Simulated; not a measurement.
Trial structures of MoH3: starts and ends

Level of theory: DFT PBE, scalar-relativistic, plane waves, PAW. All cells share a 420 eV cutoff and Γ-centred k meshes spaced at most about 0.3 Å⁻¹ (about 0.25 or finer for metals, 2π included). Collinear spin in cells that started with moments and kept them past the coarse steps, no spin elsewhere.

Each guess was relaxed in cell and atoms at zero pressure, within the symmetry of its start. Temperature and zero-point effects are left out. Coordination counts H atoms around Mo (those within 1.25 times the shortest such distance or 1.15 times the sum of covalent radii; a plus sign parts nearer from farther groups).

```csv
guess,made from,start group,V start (Å³/atom),end group,V end (Å³/atom),coordination at the end,gap on mesh (eV),largest moment (μB),E over the lowest end (meV/atom)
1,TaF3 type,Pm-3m,11.9,Pm-3m (ReO3),12.3,Mo 6,0.14,1.3,345
2,Fe3Cu type,Cmmm,10.4,?,?,?,?,?,?
3,Ti3Ir type,Pm-3n,11.3,Pm-3n (A15),6.0,Mo 12,0,0.8,45
4,Gd3Ga type,Pm-3m,11.0,Pm-3m (Cu3Au (L1_2)),6.2,Mo 12,0,0.6,0
5,Li3In type,Fm-3m,12.4,Fm-3m (BiF3 (D0_3)),5.8,Mo 8+6,0,-,93
```

Guess 2 as it starts:

```
CELL_PARAMETERS angstrom
1.37401 -1.92421 0.00000
1.37401 1.92421 0.00000
0.00000 0.00000 7.86369
ATOMIC_POSITIONS crystal
H 0.50000 0.50000 0.74671
H 0.00000 0.00000 0.50000
H 0.50000 0.50000 0.25329
Mo 0.00000 0.00000 0.00000
```

**Question.** Predict the end of this guess and its energy over the lowest end.

**Answer.** It ends in space group Cmmm (No. 65), with a = 3.122 Å, b = 4.587 Å, c = 3.857 Å, 6.9 Å³/atom and no gap, without spin. It lies 53 meV/atom over the lowest end, above guess 3 and below guess 5. Counting H atoms around Mo, this end has Mo 6 and the lowest (guess 4) has Mo 12.

```
CELL_PARAMETERS angstrom
1.56095 -2.29363 0.00000
1.56095 2.29363 0.00000
0.00000 0.00000 3.85716
ATOMIC_POSITIONS crystal
H 0.50000 0.50000 0.74616
H 0.00000 0.00000 0.50000
H 0.50000 0.50000 0.25384
Mo 0.00000 0.00000 0.00000
```

Formation energies are uncorrected and refer to the elements' standard structures at the same level (H₂ as a molecule).

**Question.** Is the lowest end bound against the elements?

**Answer.** No: its formation energy is +0.32 eV/atom. The separate elements lie lower, so it is unstable against them.

For metals, differences of a few meV/atom aren't resolved. Kohn–Sham gaps at this level usually fall short of measured ones. With hydrogen, zero-point motion can shift formation energies by some tens of meV/atom. The magnetic state reached may not be the lowest. Cells relaxed within their symmetry can be saddle points. A lower structure may well exist outside this small set. Some types were kept out of the candidates beforehand, so the set may lack a known form.

Run times: 5 of the runs behind this (PBE cell relaxation; inputs of 4 to 8 atoms) needed 16 s to 3.1 min of wall time each (median 45 s), on one thread of Intel Xeon at 2.7 GHz. Launch command: `dft run input.yaml --threads 1 --pin off --max-ram 2560MiB --backend cpu --events-out ev --progress --plain --runs-dir out`. The hosts were shared, so the times are rough. The program was a development build.
